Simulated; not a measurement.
## WS2 (bilayer, stacking AA): the band gap by level of theory

All numbers come from an electronic-structure code. The cell comes from a prototype generator: it can be a known phase or a hypothetical one. No magnetic order is allowed.

The cell is a WS2 bilayer, stacking AA; cell and atoms were relaxed with r2SCAN+rVV10. The sheet's in-plane cell has a = 3.169 Å, b = 3.169 Å (γ = 120.0°), and its outermost atoms lie 9.98 Å apart along the normal. Around W lie 6 S at 2.41 Å; around S lie 3 W at 2.41 Å.

Band edges at fixed r2SCAN+rVV10 geometry:
```csv
level,k mesh,gap (eV),kind,edges,least direct gap (eV),rough cost
LDA,12×12×1,1.62,indirect,Γ → K,1.82,60 core-seconds
PBE,12×12×1,1.65,indirect,Γ → K,1.84,80 core-seconds
PBE+SOC,12×12×1,1.56,indirect,K → K–Γ (0.50),1.58,6 core-minutes
r2SCAN,12×12×1,1.75,indirect,Γ → K,1.96,2.1 core-minutes
HSE06,6×6×1,2.16,indirect,Γ → K,2.33,19 core-minutes
PBE0,6×6×1,2.82,indirect,Γ → K,2.99,19 core-minutes
LC-ωPBE,6×6×1 alone,6.08,indirect,Γ → K,6.18,16 core-minutes
```
PBE: smearing of 0.02 eV; the others have fixed occupations.
Wave cutoffs: 420 eV, 500 eV (r2SCAN).
A mesh marked alone had no extra points solved.
Costs come from shared machines and give only the order; PBE's includes the band path. The runs had 4 threads of Intel(R) Xeon(R) Processor @ 2.50GHz (Skylake/Cascade Lake), on a shared host.

The HSE06 gap is indirect, 2.16 eV (Γ to K), below the direct gap of 2.33 eV at K. Spin-orbit coupling changes the PBE gap by -0.09 eV, to 1.56 eV.

r2SCAN covers 19 % of the step from PBE to HSE06, while HSE06 needs about 9 times r2SCAN's cost (on a coarser mesh). For gaps to 0.1 eV, spin-orbit coupling (up to 0.26 eV here) has to be included. Direct and least gap lie within 0.04 eV at some levels, so the kind of gap isn't settled.

Only the levels marked +SOC include spin-orbit coupling.

The meshes of the hybrids are coarse, so their gaps aren't converged to the digits shown.
